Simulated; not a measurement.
A plane-wave DFT run (scalar-relativistic PAW potentials unless the input names others): input and command.

```yaml
crystal:
  lattice:
    - [3.8861240062, 0.0, 0.0]
    - [0.0, 3.8861240062, 0.0]
    - [0.0, 0.0, 36.904436696]
  atoms:
    - { symbol: Zn, position: [0.0, 0.0, 0.4694412803] }
    - { symbol: Zn, position: [0.5, 0.5, 0.4491105771] }
    - { symbol: O, position: [0.0, 0.5, 0.4713257882] }
    - { symbol: O, position: [0.5, 0.0, 0.4457791247] }
    - { symbol: Zn, position: [0.5, 0.0, 0.5508889884] }
    - { symbol: Zn, position: [0.0, 0.5, 0.5305588771] }
    - { symbol: O, position: [0.5, 0.5, 0.5542209914] }
    - { symbol: O, position: [0.0, 0.0, 0.5286743727] }
  periodic: [true, true, false]
basis:
  ecutwfc: 420
kpoints:
  mp_grid: { grid: [8, 8, 1] }
hamiltonian:
  xc: pbe
  dispersion: d3bj
scf:
  occupations: { method: gaussian, width: 0.02 }
  max_iter: 5
output:
  forces: true
  eigenvalues: true
  stress: true
```

```bash
dft run input.yaml --threads 2 --pin off --max-ram 5120MiB --backend cpu --events-out ev --progress --plain --runs-dir out
```

Abridged log:
```
Warning: the atoms were moved onto the symmetric positions of the space group found under crystal.symmetry.tolerance 1.0e-5 (fractional; ...
Basis set: ecut = 420 eV, 10987 PW (Γ), exchange–correlation on 54×54×500 points (8 copies of the dense FFT grid, shifted against one another)
Bands: 44, of which v1, the nominal top of the filled ones, is band 36 counted from 1 (35 counted from 0)
Symmetry: 8 space group operations
k-points: 25 of 64
SCF iter   1: F=—  HF=-15546.357733 eV  |F-HF|=—  |Δ(HF+E_count)|=         —  Δρ=1.49e-3  dr2=5.52e-3  ethr=1.77e-3  ⟨swp⟩=14.3  Hψ=7414  notcnv=0  defer=2
SCF iter   2: F=—  HF=-15546.359233 eV  |F-HF|=—  |Δ(HF+E_count)|=   1.50e-3  Δρ=6.44e-4  dr2=9.95e-4  ethr=7.66e-6  ⟨swp⟩=4.1  Hψ=3474  notcnv=0  defer=66
SCF iter   3: F=—  HF=-15546.359234 eV  |F-HF|=—  |Δ(HF+E_count)|=   8.73e-7  Δρ=3.33e-4  dr2=2.65e-4  ethr=1.38e-6  ⟨swp⟩=15.9  Hψ=8895  notcnv=0
SCF iter   4: F=—  HF=-15546.359472 eV  |F-HF|=—  |Δ(HF+E_count)|=   2.38e-4  Δρ=7.30e-5  dr2=1.65e-5  ethr=3.68e-7  ⟨swp⟩=13.0  Hψ=6563  notcnv=0
SCF iter   5: F=—  HF=-15546.359602 eV  |F-HF|=—  |Δ(HF+E_count)|=   1.30e-4  Δρ=3.69e-5  dr2=6.82e-6  ethr=2.30e-8  ⟨swp⟩=11.0  Hψ=4678  notcnv=0
```

Problem. What should be changed?

Solution. The fault is too few SCF iterations (scf.max_iter: not typed → 5, the first being the value of the sound run). Setting it back cures it. The log, from which this was withheld above, says: «Error: did not converge after 5 iterations: dr2 = 6.82e-6 (threshold 1.00e-7), under the density mixer `msr1`, which `scf.mixing.algorithm: auto` chose by the deck's other keys (type `scf.mixing.algorithm: msr1` to keep it); raise `scf.max_iter`, which need not help a stalled SCF, or adjust the mixing (`scf.mixing`) or, under a smearing, its width (`scf.occupations.width` …» The run stopped without converging. A reference run on usual settings, whose relaxation ended at this geometry, converged, and the end of its own relaxation has largest force 0.005 eV/Å, gap on the mesh 1.05 eV.

It took 7.8 s on 2 threads of AMD EPYC 9R45 96-Core Processor (Zen 5), on a shared host, peak memory 0.98 GiB.